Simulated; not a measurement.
# Is this Ti3NO2 structure stable?

The cell was found from a structure generator's guess, not taken from experiment.

Computed with DFT PBE, scalar-relativistic, plane waves, PAW. Plane waves to 420 eV, a 12×12×6 mesh through Γ for the 6-atom cell and 0.10 eV Gaussian smearing; no spin polarisation.

```
Ti N O
1.0
     2.97355    0.00000    0.00000
    -1.48677    2.57517    0.00000
     0.00000    0.00000    7.68994
Ti N O
3 1 2
Direct
  0.33333 0.66667 0.64852
  0.66667 0.33333 0.35148
  0.00000 0.00000 0.00000
  0.00000 0.00000 0.50000
  0.33333 0.66667 0.17349
  0.66667 0.33333 0.82651
```

Formation energies are uncorrected and refer to the elements' standard structures at the same level (N₂, O₂ as molecules).

Question: These tests were run: energy against the elements; phonons at Γ. What do they show?

Answer:

| test | result |
| --- | --- |
| energy against the elements | −2.15 eV/atom |
| phonons at Γ | lowest optical mode 154 cm⁻¹ |

It fails none of these tests. Other phases of the system weren't compared here, so this isn't yet thermodynamic stability. Phonons away from Γ weren't computed.

An odd number of electrons in the primitive cell allows no gap without spin; a larger cell or a magnetic state could open one. The run for the phonons used a 12×12×6 k mesh and Fermi–Dirac smearing of 0.15 eV.

Wall-clock times, where recorded: PBE single point (6 atoms), 24 s; PBE cell relaxation (2 runs, 6 atoms), 2.3 to 2.4 min each; PBE phonon run, 14 min. They ran on one thread of Intel Xeon at 2.5 GHz (Skylake/Cascade Lake). This isn't a like-for-like benchmark. The hosts were shared, so the times are rough. The program was a development build.
